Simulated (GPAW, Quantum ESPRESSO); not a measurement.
# Near-edge structure at the N K edge of BN (P6_3/mmc)

Do two independent programs agree on the N K edge of BN (P6_3/mmc)? The same cell and functional are run with XSpectra and with GPAW.

Program: Quantum ESPRESSO 7.5. Level of theory: core-hole supercells, plane-wave PAW LDA (first program; GPAW 26.7.0 follows as the second). Results are calculated unless marked as measured.

The database entry behind the starting cell differs from later determinations by our own check (about 0.3 % short, minor phase), so it need not match the best structure at ambient conditions.

## (1) Set-up

It takes space group P6_3/mmc (No. 194, hexagonal). The conventional cell has a = 2.498 Å, b = 2.498 Å, c = 6.636 Å, α = 90.00°, β = 90.00°, γ = 120.00°. Nearest to N lie 3 B at 1.44 Å. Nearest to B lie 3 N at 1.44 Å. Farther neighbours and most contacts between anions are not listed.

As a file:

```cif
data_structure
_symmetry_space_group_name_H-M 'P6_3/mmc'
_symmetry_Int_Tables_number 194
_cell_length_a 2.4982
_cell_length_b 2.4982
_cell_length_c 6.6357
_cell_angle_alpha 90.000
_cell_angle_beta 90.000
_cell_angle_gamma 120.000
_cell_volume 35.87
loop_
_atom_site_label
_atom_site_type_symbol
_atom_site_symmetry_multiplicity
_atom_site_Wyckoff_symbol
_atom_site_fract_x
_atom_site_fract_y
_atom_site_fract_z
_atom_site_occupancy
N1 N 2 d 0.66667 0.33333 0.25000 1
B1 B 2 c 0.66667 0.33333 0.75000 1
```

## (2) Ground state of the crystal (Quantum ESPRESSO)

The ground state comes first: it tells whether the system has a gap, which decides how the excited electron is treated.

scf.in reads:

```
&control
   calculation='scf', prefix='x', pseudo_dir='../pp', outdir='tmp', tprnfor=.true.
/
&system
   ibrav=0, nat=4, ntyp=3, nbnd=12
   ecutwfc=46, ecutrho=370
   occupations='smearing', smearing='mv', degauss=0.015
/
&electrons
   conv_thr=4.0e-08, electron_maxstep=120
   mixing_beta=0.5
/
ATOMIC_SPECIES
N3 1.0 N.lda-n-kjpaw.UPF
N 1.0 N.lda-n-kjpaw.UPF
B 1.0 B.lda-n-kjpaw.UPF
CELL_PARAMETERS angstrom
  2.49824000 0.00000000 0.00000000
  -1.24912000 2.16353930 0.00000000
  0.00000000 0.00000000 6.63570000
ATOMIC_POSITIONS crystal
N3   0.66666667 0.33333333 0.25000000
N    0.33333333 0.66666667 0.75000000
B    0.66666667 0.33333333 0.75000000
B    0.33333333 0.66666667 0.25000000
K_POINTS automatic
12 12 4 0 0 0
```

N.lda-n-kjpaw.ld1.in reads:

```
&input
   title='N', zed=7., rel=1, iswitch=3, dft='PZ',
   config='[He] 2s2 2p3'
/
&inputp
   file_pseudopw='N.lda-n-kjpaw.UPF', author='',
   lpaw=.true.,
   pseudotype=3,
   lloc=-1,
   rcloc=1.2,
   which_augfun='PSQ',
   rmatch_augfun_nc=.true.,
   nlcc=.true.,
   new_core_ps=.true.,
   rcore=0.7,
   tm=.true.,
   lgipaw_reconstruction=.true., use_paw_as_gipaw=.true.
/
4
2S  1  0  2.00  0.00  1.00  1.30  0.0
2S  1  0  0.00  2.00  1.00  1.30  0.0
2P  2  1  3.00  0.00  0.90  1.35  0.0
2P  2  1  0.00  0.05  0.90  1.35  0.0
```

B.lda-n-kjpaw.ld1.in reads:

```
&input
   title='B', zed=5., rel=1, iswitch=3, dft='PZ',
   config='[He] 2s2 2p1'
/
&inputp
   file_pseudopw='B.lda-n-kjpaw.UPF', author='',
   lpaw=.true.,
   pseudotype=3,
   lloc=-1,
   rcloc=1.2,
   which_augfun='PSQ',
   rmatch_augfun_nc=.true.,
   nlcc=.true.,
   new_core_ps=.true.,
   rcore=0.9,
   tm=.true.,
   lgipaw_reconstruction=.true., use_paw_as_gipaw=.true.
/
4
2S  1  0  2.00  0.00  1.00  1.20  0.0
2S  1  0  0.00  3.00  1.00  1.20  0.0
2P  2  1  1.00  0.00  1.00  1.40  0.0
2P  2  1  0.00  1.50  1.00  1.40  0.0
```

Launch:

```bash
OMP_NUM_THREADS=1 mpirun --oversubscribe --bind-to none -np 4 pw.x -nk 4 -in scf.in > scf.out
```

The program printed:

```text
     [... banner and references ...]
using ibrav=0 with symmetry is DISCOURAGED, use correct ibrav instead

     G-vector sticks info
     --------------------

     Using Slab Decomposition

     bravais-lattice index     =            0
     lattice parameter (alat)  =       4.7210  a.u.
     unit-cell volume          =     242.0373 (a.u.)^3
     number of atoms/cell      =            4
     number of atomic types    =            3
     number of electrons       =        16.00
     number of Kohn-Sham states=           12
     kinetic-energy cutoff     =      46.0000  Ry
     charge density cutoff     =     370.0000  Ry
     scf convergence threshold =      4.0E-08
     mixing beta               =       0.5000
     number of iterations used =            8  plain     mixing
     Exchange-correlation= SLA  PZ   NOGX NOGC
                           (   1   1   0   0   0   0   0)

     celldm(1)=   4.720989  celldm(2)=   0.000000  celldm(3)=   0.000000
     celldm(4)=   0.000000  celldm(5)=   0.000000  celldm(6)=   0.000000

     crystal axes: (cart. coord. in units of alat)
               a(1) = (   1.000000   0.000000   0.000000 )
               a(2) = (  -0.500000   0.866025   0.000000 )
               a(3) = (   0.000000   0.000000   2.656150 )

     reciprocal axes: (cart. coord. in units 2 pi/alat)
               b(1) = (  1.000000  0.577350 -0.000000 )
               b(2) = (  0.000000  1.154701  0.000000 )
               b(3) = (  0.000000 -0.000000  0.376485 )

     ../pp/N.lda-n-kjpaw.UPF
     Pseudo is Projector augmented-wave + core cor, Zval =  5.0
     Shape of augmentation charge: PSQ
     Using radial grid of 1085 points,  4 beta functions with:
                l(1) =   0
                l(2) =   0
                l(3) =   1
                l(4) =   1
     Q(r) pseudized with 0 coefficients

     ../pp/N.lda-n-kjpaw.UPF
     Pseudo is Projector augmented-wave + core cor, Zval =  5.0
     Shape of augmentation charge: PSQ
     Using radial grid of 1085 points,  4 beta functions with:
                l(1) =   0
[...]
Q(r) pseudized with 0 coefficients

     ../pp/B.lda-n-kjpaw.UPF
     Pseudo is Projector augmented-wave + core cor, Zval =  3.0
     Shape of augmentation charge: PSQ
     Using radial grid of 1059 points,  4 beta functions with:
[...]
l(2) =   0
                l(3) =   1
                l(4) =   1
     Q(r) pseudized with 0 coefficients

     atomic species   valence    mass     pseudopotential
     N3                5.00     1.00000     N ( 1.00)
     N                 5.00     1.00000     N ( 1.00)
     B                 3.00     1.00000     B ( 1.00)

     12 Sym. Ops. (no inversion) found ( 6 have fractional translation)

   Cartesian axes

     site n.     atom                  positions (alat units)
         1        N3     tau(   1) = (   0.5000000   0.2886751   0.6640375  )
         2        N      tau(   2) = (  -0.0000000   0.5773503   1.9921124  )
         3        B      tau(   3) = (   0.5000000   0.2886751   1.9921124  )
         4        B      tau(   4) = (  -0.0000000   0.5773503   0.6640375  )

     number of k points=    57  Marzari-Vanderbilt smearing, width (Ry)=  0.0150
                       cart. coord. in units 2pi/alat
        k(    1) = (   0.0000000   0.0000000   0.0000000), wk =   0.0034722
        k(    2) = (   0.0000000   0.0000000   0.0941212), wk =   0.0069444
        k(    3) = (   0.0000000   0.0000000  -0.1882424), wk =   0.0034722
        k(    4) = (   0.0000000   0.0962250   0.0000000), wk =   0.0208333
        k(    5) = (   0.0000000   0.0962250   0.0941212), wk =   0.0416667
[...]
k(   55) = (   0.3333333   0.5773503   0.0000000), wk =   0.0069444
        k(   56) = (   0.3333333   0.5773503   0.0941212), wk =   0.0138889
        k(   57) = (   0.3333333   0.5773503  -0.1882424), wk =   0.0069444
[...]
estimated scf accuracy    <       0.00014029 Ry

     iteration #  6     ecut=    46.00 Ry     beta= 0.50
     Davidson diagonalization with overlap
     ethr =  8.77E-07,  avg # of iterations =  2.2

     negative rho (up, down):  2.155E-03 0.000E+00

     total energy              =     -77.20603494 Ry
     estimated scf accuracy    <       0.00000162 Ry

     iteration #  7     ecut=    46.00 Ry     beta= 0.50
     Davidson diagonalization with overlap
     ethr =  1.01E-08,  avg # of iterations =  3.2

     negative rho (up, down):  2.173E-03 0.000E+00

     total energy              =     -77.20603608 Ry
     estimated scf accuracy    <       0.00000111 Ry

     iteration #  8     ecut=    46.00 Ry     beta= 0.50
     Davidson diagonalization with overlap
     ethr =  6.96E-09,  avg # of iterations =  2.0

     negative rho (up, down):  2.174E-03 0.000E+00

     End of self-consistent calculation

          k = 0.0000 0.0000 0.0000 (  1263 PWs)   bands (ev):

   -13.1575 -12.8416  -1.8883   0.3283   3.1687   3.1687   3.2063   3.2063
     9.4382  14.5393  16.0608  16.0627

          k = 0.0000 0.0000 0.0941 (  1269 PWs)   bands (ev):

   -13.1139 -12.8907  -1.6197  -0.0765   3.1742   3.1742   3.2007   3.2007
    10.1585  13.6738  16.0794  16.0804

          k = 0.0000 0.0000-0.1882 (  1264 PWs)   bands (ev):

   -13.0051 -13.0050  -0.9114  -0.9114   3.1874   3.1874   3.1875   3.1875
    11.8611  11.8611  16.1238  16.1238

          k = 0.0000 0.0962 0.0000 (  1261 PWs)   bands (ev):

   -13.0207 -12.7097  -1.6989   0.4980   2.6171   2.6501   2.9034   2.9453
     9.6824  14.4630  15.9109  16.1069

          k = 0.0000 0.0962 0.0941 (  1254 PWs)   bands (ev):

   -12.9777 -12.7580  -1.4328   0.0963   2.6236   2.6485   2.9095   2.9391
    10.3847  13.7228  15.9551  16.0897

          k = 0.0000 0.0962-0.1882 (  1254 PWs)   bands (ev):

[...]
k = 0.0000 0.1925 0.0000 (  1267 PWs)   bands (ev):

[...]
k = 0.0000 0.1925-0.1882 (  1252 PWs)   bands (ev):

[...]
k = 0.0000 0.2887-0.1882 (  1266 PWs)   bands (ev):

[...]
k = 0.0000 0.3849-0.1882 (  1272 PWs)   bands (ev):

[...]
k = 0.0000-0.5774 0.0000 (  1282 PWs)   bands (ev):

[...]
k = 0.0000-0.5774 0.0941 (  1280 PWs)   bands (ev):

[...]
k = 0.0000-0.5774-0.1882 (  1280 PWs)   bands (ev):

[...]
k = 0.2500 0.4330-0.1882 (  1280 PWs)   bands (ev):

[...]
k = 0.2500 0.5292 0.0941 (  1280 PWs)   bands (ev):

[...]
k = 0.2500 0.5292-0.1882 (  1282 PWs)   bands (ev):

[...]
k = 0.3333 0.5774 0.0000 (  1281 PWs)   bands (ev):

    -9.2581  -9.2580  -3.5958  -3.4276  -2.5733  -2.5733   4.3983   4.3983
     9.2385   9.2385  14.9106  17.5577

          k = 0.3333 0.5774 0.0941 (  1281 PWs)   bands (ev):

    -9.2579  -9.2578  -3.5718  -3.4529  -2.5772  -2.5772   4.4416   4.4417
     9.1224   9.1224  15.2335  17.8935

          k = 0.3333 0.5774-0.1882 (  1266 PWs)   bands (ev):

    -9.2577  -9.2576  -3.5130  -3.5129  -2.5810  -2.5810   4.4863   4.4863
     9.0079   9.0080  16.1419  16.1419

     the Fermi energy is     6.7596 ev

!    total energy              =     -77.20603620 Ry
     total all-electron energy =      -316.442527 Ry
     estimated scf accuracy    <       0.00000003 Ry
     smearing contrib. (-TS)   =      -0.00000000 Ry
     internal energy E=F+TS    =     -77.20603620 Ry

     The total energy is F=E-TS. E is the sum of the following terms:
     one-electron contribution =     -15.31744509 Ry
     hartree contribution      =      16.37353180 Ry
     xc contribution           =     -17.56050805 Ry
     ewald contribution        =     -36.74426615 Ry
     one-center paw contrib.   =     -23.95734871 Ry

     convergence has been achieved in   8 iterations

     negative rho (up, down):  2.174E-03 0.000E+00

     Forces acting on atoms (cartesian axes, Ry/au):

     atom    1 type  1   force =    -0.00000000   -0.00000000    0.00000000
     atom    2 type  2   force =     0.00000000    0.00000000    0.00000000
     atom    3 type  3   force =     0.00000000    0.00000000    0.00000000
     atom    4 type  3   force =     0.00000000    0.00000000    0.00000000

     Total force =     0.000000     Total SCF correction =     0.000000

     XML data file, charge density, pseudopotentials, collected wavefunctions

=------------------------------------------------------------------------------=
   JOB DONE.
=------------------------------------------------------------------------------=
```

The job ended after 5.2 s (4 MPI ranks of Intel Xeon Platinum 8488C (Sapphire Rapids), shared host; peak memory 0.07 GiB; 20 s of CPU time).

Absorbing atoms carry a label of their own (element plus a letter or digit), as the spectrum program needs them as separate species.

The mesh shows a gap of 4.10 eV, so the hole is first treated in a charged cell, without the excited electron.

## (3) Spectrum without a core hole, N atom 1 (Quantum ESPRESSO)

Without a hole the spectrum is the empty density of states of the right symmetry on the absorber, weighted by matrix elements. It needs only the small cell and serves as the baseline.

The absorber has 3 B at 1.44 Å (trigonal planar, site symmetry -6m2).

xspectra.in reads:

```
&input_xspectra
   calculation='xanes_dipole', edge='K'
   prefix='x', outdir='tmp', xiabs=1, xe0=6.5367
   xonly_plot=.false., x_save_file='xanes.sav'
   xniter=3000, xcheck_conv=20, xerror=0.005
   xcoordcrys=.false., xepsilon(1)=1, xepsilon(2)=0, xepsilon(3)=0
/
&plot
   xnepoint=413, xemin=-10, xemax=45, terminator=.true., cut_occ_states=.true.
   xgamma=0.4
/
&pseudos
   filecore='../N.wfc'
/
&cut_occ
   cut_desmooth=0.1, cut_stepl=0.05, cut_stepu=0.05, cut_ierror=1e-5
/
10 10 4 0 0 0
```

Launch:

```bash
OMP_NUM_THREADS=1 mpirun --oversubscribe --bind-to none -np 4 xspectra.x -nk 4 -in xspectra.in > xspectra.out
```

The program printed:

```text
     [... banner and references ...]
Reading input_file

     calculation: xanes_dipole

     xepsilon  [cartesian coordinates]:   1.000000   0.000000   0.000000

     xonly_plot: FALSE
        => complete calculation: Lanczos + spectrum plot

     filecore (core-wavefunction file): ../N.wfc

     main plot parameters:
        cut_occ_states: TRUE
        gamma_mode:  constant
        -> using xgamma [eV]:  0.40
        xemin [eV]: -10.00
        xemax [eV]:  45.00
        xnepoint:  413
        xe0 [eV]:   6.536700 (energy zero read in input file)

[...]
Results of STEP 1 successfully written in x_save_file
     x_save_file name:
     ->  xanes.sav
     x_save_file version:  2

     ... End STEP 1 ...

     ... Begin STEP 2 ...

     The spectrum is calculated using the following parameters:
        xe0 [eV]:    6.5367
        the occupied states are elimintate from the spectrum
        xemin [eV]: -10.00
        xemax [eV]:  45.00
        xnepoint:  413
        constant broadening parameter [eV]:    0.400
        Core level energy [eV]:  -409.9
         (from electron binding energy of neutral atoms in X-ray data booklet)

     Cross-section successfully written in xanes.dat

     ... End STEP 2 ...

                                END JOB XSpectra
```

The job ended after 28 s (4 MPI ranks; peak memory 0.08 GiB; 1.8 min of CPU time).

The N K spectrum, N atom 1, no core hole (energy from the lowest empty level; intensity scaled to a mean of 1 over the first 20 eV; the points at xe0, where the cut of filled states can leave a spike, are interpolated; polarised curves are means over the symmetry-equivalent atoms):

```csv
E (eV),isotropic,ε ⊥ c,ε ∥ c
-2.0,0.03,0.02,0.07
-1.5,0.04,0.02,0.08
-1.0,0.05,0.02,0.11
-0.5,0.07,0.02,0.17
0.0,0.12,0.02,0.30
0.5,0.22,0.03,0.62
1.0,0.39,0.04,1.09
1.5,0.52,0.05,1.48
2.0,0.57,0.07,1.56
2.5,0.65,0.09,1.78
3.0,0.79,0.11,2.14
3.5,0.78,0.12,2.09
4.0,0.78,0.13,2.08
4.5,0.74,0.17,1.90
5.0,0.79,0.22,1.93
5.5,0.63,0.27,1.36
6.0,0.57,0.38,0.95
6.5,0.68,0.57,0.90
7.0,0.78,0.74,0.87
7.5,0.98,1.07,0.81
8.0,1.26,1.39,1.02
8.5,1.52,1.72,1.13
9.0,1.42,1.69,0.89
9.5,1.26,1.55,0.68
10.0,0.83,1.04,0.41
10.5,0.79,1.04,0.30
11.0,0.88,1.17,0.28
11.5,0.78,1.06,0.23
12.0,0.68,0.91,0.21
12.5,0.85,1.18,0.20
13.0,0.95,1.32,0.23
13.5,1.20,1.61,0.37
14.0,1.12,1.36,0.63
14.5,1.28,1.55,0.73
15.0,1.30,1.68,0.56
15.5,1.61,2.10,0.61
16.0,2.06,2.73,0.73
16.5,2.09,2.86,0.55
17.0,1.88,2.51,0.62
17.5,1.55,1.89,0.86
18.0,1.37,1.45,1.20
18.5,1.28,1.25,1.34
19.0,0.99,0.93,1.11
19.5,0.82,0.76,0.93
20.0,0.57,0.52,0.65
20.5,0.60,0.55,0.69
21.0,0.46,0.45,0.47
21.5,0.45,0.45,0.46
22.0,0.51,0.57,0.40
22.5,0.52,0.63,0.30
23.0,0.58,0.76,0.22
23.5,0.66,0.87,0.23
24.0,0.46,0.56,0.26
24.5,0.48,0.54,0.34
25.0,0.54,0.61,0.39
25.5,0.51,0.58,0.39
26.0,0.56,0.63,0.42
26.5,0.53,0.54,0.50
27.0,0.45,0.39,0.56
27.5,0.46,0.31,0.77
28.0,0.45,0.23,0.89
28.5,0.44,0.23,0.88
29.0,0.52,0.24,1.08
29.5,0.52,0.24,1.10
30.0,0.40,0.20,0.80
30.5,0.45,0.22,0.91
31.0,0.51,0.22,1.09
31.5,0.43,0.23,0.84
32.0,0.39,0.28,0.63
```

Main maxima below 24 eV (height): 3.2 eV (0.81), 5.0 eV (0.80), 8.6 eV (1.53), 10.9 eV (0.88), 13.6 eV (1.21) and 16.3 eV (2.15). A K edge sees empty p states; at this planar three-fold site the curve for the electric vector normal to the plane peaks at 3.2 eV, where it is mainly π* that absorbs: that direction carries over 70 % of the weight there.

## (4) Another broadening

The final state's lifetime shortens with energy, so measured features broaden above the edge; the saved Lanczos coefficients are redrawn with a width that grows.

xspectra_plot.in reads:

```
&input_xspectra
   calculation='xanes_dipole', edge='K'
   prefix='x', outdir='tmp', xiabs=1, xe0=6.5367
   xonly_plot=.true., x_save_file='xanes.sav'
   xniter=3000, xcheck_conv=20, xerror=0.005
   xcoordcrys=.false., xepsilon(1)=1, xepsilon(2)=0, xepsilon(3)=0
/
&plot
   xnepoint=413, xemin=-10, xemax=45, terminator=.true., cut_occ_states=.true.
   gamma_mode='variable', gamma_energy(1)=4, gamma_energy(2)=25, gamma_value(1)=0.3, gamma_value(2)=2.5
/
&pseudos
   filecore='../N.wfc'
/
&cut_occ
   cut_desmooth=0.1, cut_stepl=0.05, cut_stepu=0.05, cut_ierror=1e-5
/
10 10 4 0 0 0
```

Launch:

```bash
OMP_NUM_THREADS=1 xspectra.x -in xspectra_plot.in > xspectra_plot.out
```

The program printed:

```text
     [... banner and references ...]
Reading input_file
     -------------------------------------------------------------------------

     calculation: xanes_dipole

     xonly_plot: TRUE
        => only the spectrum plot

     main plot parameters:
        cut_occ_states: TRUE
        gamma_mode:  variable
        -> first, constant up to point ( 4.00, 0.30) [eV]
        -> then, linear up to point (25.00, 2.50) [eV]
        -> finally, constant up to xemax
        xemin [eV]: -10.00
        xemax [eV]:  45.00
        xnepoint:  413
[...]
xemin [eV]: -10.00
        xemax [eV]:  45.00
        xnepoint:  413
        energy-dependent broadening parameter:
         -> first, constant up to point ( 4.00, 0.30) [eV]
         -> then, linear up to point (25.00, 2.50) [eV]
         -> finally, constant up to xemax
        Core level energy [eV]:  -409.9
         (from electron binding energy of neutral atoms in X-ray data booklet)

     Cross-section successfully written in xanes.dat

     -------------------------------------------------------------------------
                                END JOB XSpectra
     -------------------------------------------------------------------------
[key lines of the parts left out:]
Fermi level [eV]:   4.4863
```

It took 7.5 s on 1 MPI rank; peak memory 0.06 GiB.

With a Lorentzian half width 0.3 eV up to 4 eV, rising linearly to 2.5 eV at 25 eV (counted from xe0, 2.1 eV below the zero used here), the maxima are 3.2 eV (0.87), 8.6 eV (1.30) and 16.3 eV (1.48).

## (5) Supercell without a hole, the energy reference (Quantum ESPRESSO)

The photon energy needs a difference of total energies, so the cell and mesh of the coming hole run are first run without a hole.

scf.in reads:

```
&control
   calculation='scf', prefix='x', pseudo_dir='../pp', outdir='tmp', tprnfor=.true.
/
&system
   ibrav=0, nat=16, ntyp=2, nbnd=36
   ecutwfc=46, ecutrho=370
   occupations='fixed'
/
&electrons
   conv_thr=1.6e-07, electron_maxstep=120
   mixing_beta=0.5
/
ATOMIC_SPECIES
N 1.0 N.lda-n-kjpaw.UPF
B 1.0 B.lda-n-kjpaw.UPF
CELL_PARAMETERS angstrom
  4.99648000 0.00000000 0.00000000
  -2.49824000 4.32707861 0.00000000
  0.00000000 0.00000000 6.63570000
ATOMIC_POSITIONS crystal
N    0.33333333 0.16666667 0.25000000
N    0.33333333 0.66666667 0.25000000
N    0.83333333 0.16666667 0.25000000
N    0.83333333 0.66666667 0.25000000
N    0.16666667 0.33333333 0.75000000
N    0.16666667 0.83333333 0.75000000
N    0.66666667 0.33333333 0.75000000
N    0.66666667 0.83333333 0.75000000
B    0.33333333 0.16666667 0.75000000
B    0.33333333 0.66666667 0.75000000
B    0.83333333 0.16666667 0.75000000
B    0.83333333 0.66666667 0.75000000
B    0.16666667 0.33333333 0.25000000
B    0.16666667 0.83333333 0.25000000
B    0.66666667 0.33333333 0.25000000
B    0.66666667 0.83333333 0.25000000
K_POINTS automatic
4 4 3 0 0 0
```

Launch:

```bash
OMP_NUM_THREADS=1 mpirun --oversubscribe --bind-to none -np 4 pw.x -nk 4 -in scf.in > scf.out
```

The program printed:

```text
     [... banner and references ...]
[banner, memory and clock lines left out]
Found identity + (  0.0000 -0.5000  0.0000) symmetry
     This is a supercell, fractional translations are disabled
     using ibrav=0 with symmetry is DISCOURAGED, use correct ibrav instead

     G-vector sticks info

     bravais-lattice index     =            0
     lattice parameter (alat)  =       9.4420  a.u.
     unit-cell volume          =     968.1492 (a.u.)^3
     number of atoms/cell      =           16
[...]
atom    2 type  1   force =     0.00000000    0.00000000   -0.00000030
     atom    3 type  1   force =     0.00000006   -0.00000004   -0.00000032
[...]
atom   15 type  2   force =     0.00000000   -0.00000000   -0.00000013
     atom   16 type  2   force =     0.00000032    0.00000018   -0.00000010

     Total force =     0.000001     Total SCF correction =     0.000009
     SCF correction compared to forces is large: reduce conv_thr to get better values

     XML data file, charge density, pseudopotentials, collected wavefunctions
[key lines of the parts left out:]
!    total energy              =    -308.82411156 Ry
convergence has been achieved in  11 iterations
```

Wall time 14 s (4 MPI ranks); peak memory 0.14 GiB; 53 s of CPU time.

Reference energy: -17221.679 eV with the cores included.

[end of part 1 of 5]

[Banner, clock and machine lines of the logs are left out without a mark of their own.]

[Logs are printed without paths, hosts, clocks, repeated set-up lines and the standing remarks that a program may print on its own settings, such as how far it seeks lower states.]

[Hosts, paths, dates, database ids (printed as entryN), source tags and the programs' standing remarks are cut or masked in the printed files.]

[Lists of maxima count a maximum above −3 eV only where it reaches 4 % of the highest in the window and stands out from its surroundings by 2 % of it (1.5 % where it reaches 55 %); shoulders and weaker maxima are passed over, and of the rest the first, up to two pre-edge ones and the few strongest are named.]
